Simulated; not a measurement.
CdO, DFT, PBE, all-electron LAPW, Dirac equation with spin-orbit coupling, run on 1 thread of Arm Neoverse V2 on a shared host.

The structure comes from a relaxation in the same program, started in the zincblende type, and has space group F-43m. Whether it is a known phase or the ground state wasn't checked.

Command: `dft run input.yaml --threads 1 --pin off --max-ram 2048MiB --backend cpu --events-out ev --progress --plain --runs-dir out`

```yaml
crystal:
  lattice:
    - [0.0, 2.567081294, 2.567081294]
    - [2.567081294, 0.0, 2.567081294]
    - [2.567081294, 2.567081294, 0.0]
  atoms:
    - { symbol: Cd, position: [0.0, 0.0, 0.0] }
    - { symbol: O, position: [0.25, 0.25, 0.25] }
kpoints:
  mp_grid: { grid: [13, 13, 13] }
  band_path:
    path:
      - [0.0, 0.0, 0.0]
      - [-0.5, -0.5, 0.0]
      - [-0.375, -0.375, 0.25]
      - [-0.375, 0.0, 0.375]
      - [0.0, 0.0, 0.0]
      - [0.0, 0.0, 0.5]
      - [-0.5, -0.25, 0.25]
      - [-0.5, -0.5, 0.0]
    npoints: 5
scf:
  occupations: { method: fermi_dirac, width: 0.05 }
hamiltonian:
  xc: pbe
  pseudopotentials: { kind: all_electron, lapw: { basis_error: 0.0005 } }
output:
  forces: true
  stress: true
  eigenvalues: true
magnetization:
  noncollinear: true
  spin_orbit: true
```

(1) How large is the problem that the program sets up?

(2) About how long does it take, and how much memory does it use?

(3) And the same cell and mesh by frozen-core PAW, asked for forces, stress, eigenvalues, efg, noncollinear, spin_orbit and the same band path, on the same hardware?

## Answers

(1) 84 irreducible k-points, 537 plane waves at Γ, 46 bands.

(2) 3 min of wall time for 8 SCF iterations, with a peak of 0.71 GiB. Times on shared machines scatter by tens of per cent.

(3) 23 s, peak memory 0.52 GiB.
